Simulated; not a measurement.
## Relaxation: ZnGa2O4

The input file (plane waves):

```yaml
crystal:
  lattice:
    - [0.0, 4.357778, 4.357778]
    - [4.357778, 0.0, 4.357778]
    - [4.357778, 4.357778, 0.0]
  atoms:
    - { symbol: Zn, position: [0.0, 0.0, 0.0] }
    - { symbol: Zn, position: [0.25, 0.25, 0.25] }
    - { symbol: Ga, position: [0.625, 0.625, 0.625] }
    - { symbol: Ga, position: [0.125, 0.625, 0.625] }
    - { symbol: Ga, position: [0.625, 0.625, 0.125] }
    - { symbol: Ga, position: [0.625, 0.125, 0.625] }
    - { symbol: O, position: [0.375, 0.375, 0.375] }
    - { symbol: O, position: [0.375, 0.875, 0.875] }
    - { symbol: O, position: [0.375, 0.375, 0.875] }
    - { symbol: O, position: [0.875, 0.375, 0.875] }
    - { symbol: O, position: [0.875, 0.375, 0.375] }
    - { symbol: O, position: [0.875, 0.875, 0.875] }
    - { symbol: O, position: [0.375, 0.875, 0.375] }
    - { symbol: O, position: [0.875, 0.875, 0.375] }
  symmetry: { tolerance: 0.0003 }
kpoints:
  mp_grid: { grid: [6, 6, 6], shift: [0, 0, 0] }
magnetization:
  spin_polarized: false
scf:
  occupations: { method: cold, width: 0.0179 }
  lower_state_search: "off"
hamiltonian:
  pseudopotentials: { kind: paw }
  xc: r2scan
basis:
  ecutwfc: 500
  fft_grid_basis: typed
relax:
  max_steps: 40
  cell: { p_target: 20.0 }
  f_tol: 0.03
output:
  forces: true
  stress: true
  eigenvalues: true
  bader: true
  populations: true
  elf: true
  write_potential: true
  volumetric_format: npy
  dos:
    e_range: [-12, 8]
    de: 0.05
    projected: { site_lists: { Ga: [Ga], O: [O], Zn: [Zn] } }
checkpoint:
  read: saved_state
```

Run with:

```bash
dft run input.yaml --threads 2 --pin off --max-ram 3584MiB --backend cpu --events-out ev --progress --plain --runs-dir out
```

Origin of the cell: a known structure type with other elements, at an estimated volume, so it need not be a known compound.

The saved state is a converged single point of the same cell.

Steps («new basis» is an SCF on plane waves selected anew at the same cell):

```json
{"step": "1", "ΔH (meV/atom)": "0.0", "max force component (eV/Å)": "2.468", "P (GPa)": "-20.03", "volume (Å³)": "165.51", "SCF iterations": "6", "step was": "accepted"}
{"step": "2", "ΔH (meV/atom)": "-516.0", "max force component (eV/Å)": "1.201", "P (GPa)": "0.75", "volume (Å³)": "142.49", "SCF iterations": "8", "step was": "accepted"}
{"step": "3", "ΔH (meV/atom)": "-559.6", "max force component (eV/Å)": "0.789", "P (GPa)": "38.89", "volume (Å³)": "125.96", "SCF iterations": "8", "step was": "accepted"}
{"step": "4", "ΔH (meV/atom)": "-595.4", "max force component (eV/Å)": "0.049", "P (GPa)": "18.29", "volume (Å³)": "133.52", "SCF iterations": "8", "step was": "accepted"}
{"step": "5", "ΔH (meV/atom)": "-595.8", "max force component (eV/Å)": "0.002", "P (GPa)": "20.00", "volume (Å³)": "132.76", "SCF iterations": "5", "step was": "accepted"}
{"step": "6", "ΔH (meV/atom)": "-594.0", "max force component (eV/Å)": "0.003", "P (GPa)": "20.04", "volume (Å³)": "132.76", "SCF iterations": "8", "step was": "new basis"}
```

Step 1, with forces in eV/Å:

```xyz
14
Lattice="0.000 4.358 4.358 4.358 0.000 4.358 4.358 4.358 0.000" Properties=species:S:1:pos:R:3:forces:R:3 pbc="T T T" step=1
Zn    0.000    0.000    0.000    0.000    0.000    0.000
Zn    2.179    2.179    2.179    0.000    0.000    0.000
Ga    5.447    5.447    5.447    0.000    0.000    0.000
Ga    5.447    3.268    3.268    0.000    0.000    0.000
Ga    3.268    3.268    5.447    0.000    0.000    0.000
Ga    3.268    5.447    3.268    0.000    0.000    0.000
O     3.268    3.268    3.268    2.468    2.468    2.468
O     7.626    5.447    5.447   -2.468    2.468    2.468
O     5.447    5.447    3.268   -2.468   -2.468    2.468
O     5.447    7.626    5.447    2.468   -2.468    2.468
O     3.268    5.447    5.447    2.468   -2.468   -2.468
O     7.626    7.626    7.626   -2.468   -2.468   -2.468
O     5.447    3.268    5.447   -2.468    2.468   -2.468
O     5.447    5.447    7.626    2.468    2.468   -2.468
```

Step 2, with forces in eV/Å:

```xyz
14
Lattice="0.000 4.146 4.146 4.146 0.000 4.146 4.146 4.146 0.000" Properties=species:S:1:pos:R:3:forces:R:3 pbc="T T T" step=2
Zn    0.000    0.000    0.000    0.000    0.000    0.000
Zn    2.073    2.073    2.073    0.000    0.000    0.000
Ga    5.182    5.182    5.182    0.000    0.000    0.000
Ga    5.182    3.109    3.109    0.000    0.000    0.000
Ga    3.109    3.109    5.182    0.000    0.000    0.000
Ga    3.109    5.182    3.109    0.000    0.000    0.000
O     3.165    3.165    3.165    1.201    1.201    1.201
O     7.199    5.238    5.238   -1.201    1.201    1.201
O     5.126    5.126    3.165   -1.201   -1.201    1.201
O     5.238    7.199    5.238    1.201   -1.201    1.201
O     3.165    5.126    5.126    1.201   -1.201   -1.201
O     7.199    7.199    7.199   -1.201   -1.201   -1.201
O     5.126    3.165    5.126   -1.201    1.201   -1.201
O     5.238    5.238    7.199    1.201    1.201   -1.201
```

Step 3, with forces in eV/Å:

```xyz
14
Lattice="0.000 3.979 3.979 3.979 0.000 3.979 3.979 3.979 0.000" Properties=species:S:1:pos:R:3:forces:R:3 pbc="T T T" step=3
Zn    0.000    0.000    0.000    0.000    0.000    0.000
Zn    1.989    1.989    1.989    0.000    0.000    0.000
Ga    4.973    4.973    4.973    0.000    0.000    0.000
Ga    4.973    2.984    2.984    0.000    0.000    0.000
Ga    2.984    2.984    4.973    0.000    0.000    0.000
Ga    2.984    4.973    2.984    0.000    0.000    0.000
O     3.083    3.083    3.083   -0.789   -0.789   -0.789
O     6.864    5.072    5.072    0.789   -0.789   -0.789
O     4.874    4.874    3.083    0.789    0.789   -0.789
O     5.072    6.864    5.072   -0.789    0.789   -0.789
O     3.083    4.874    4.874   -0.789    0.789    0.789
O     6.864    6.864    6.864    0.789    0.789    0.789
O     4.874    3.083    4.874    0.789   -0.789    0.789
O     5.072    5.072    6.864   -0.789   -0.789    0.789
```

Step 4, with forces in eV/Å:

```xyz
14
Lattice="0.000 4.057 4.057 4.057 0.000 4.057 4.057 4.057 0.000" Properties=species:S:1:pos:R:3:forces:R:3 pbc="T T T" step=4
Zn    0.000    0.000    0.000    0.000    0.000    0.000
Zn    2.028    2.028    2.028    0.000    0.000    0.000
Ga    5.071    5.071    5.071    0.000    0.000    0.000
Ga    5.071    3.042    3.042    0.000    0.000    0.000
Ga    3.042    3.042    5.071    0.000    0.000    0.000
Ga    3.042    5.071    3.042    0.000    0.000    0.000
O     3.128    3.128    3.128    0.049    0.049    0.049
O     7.014    5.156    5.156   -0.049    0.049    0.049
O     4.985    4.985    3.128   -0.049   -0.049    0.049
O     5.156    7.014    5.156    0.049   -0.049    0.049
O     3.128    4.985    4.985    0.049   -0.049   -0.049
O     7.014    7.014    7.014   -0.049   -0.049   -0.049
O     4.985    3.128    4.985   -0.049    0.049   -0.049
O     5.156    5.156    7.014    0.049    0.049   -0.049
```

Step 6, with forces in eV/Å:

```xyz
14
Lattice="0.000 4.049 4.049 4.049 0.000 4.049 4.049 4.049 0.000" Properties=species:S:1:pos:R:3:forces:R:3 pbc="T T T" step=6
Zn    0.000    0.000    0.000    0.000    0.000    0.000
Zn    2.024    2.024    2.024    0.000    0.000    0.000
Ga    5.061    5.061    5.061    0.000    0.000    0.000
Ga    5.061    3.037    3.037    0.000    0.000    0.000
Ga    3.037    3.037    5.061    0.000    0.000    0.000
Ga    3.037    5.061    3.037    0.000    0.000    0.000
O     3.123    3.123    3.123   -0.003   -0.003   -0.003
O     7.000    5.147    5.147    0.003   -0.003   -0.003
O     4.975    4.975    3.123    0.003    0.003   -0.003
O     5.147    7.000    5.147   -0.003    0.003   -0.003
O     3.123    4.975    4.975   -0.003    0.003    0.003
O     7.000    7.000    7.000    0.003    0.003    0.003
O     4.975    3.123    4.975    0.003   -0.003    0.003
O     5.147    5.147    7.000   -0.003   -0.003    0.003
```

```
Enthalpy lowered by     : 594.0 meV/atom
Volume change           : -19.79 %
Final pressure          : 20.04 GPa
Relaxation steps listed : 6
```

Caveats: the relaxation held the start's symmetry, so the end may be a saddle point.

The run took 2.3 min on 2 threads of Intel(R) Xeon(R) Platinum 8488C (Sapphire Rapids), on a shared host, peak memory 1 GiB, from a saved density.
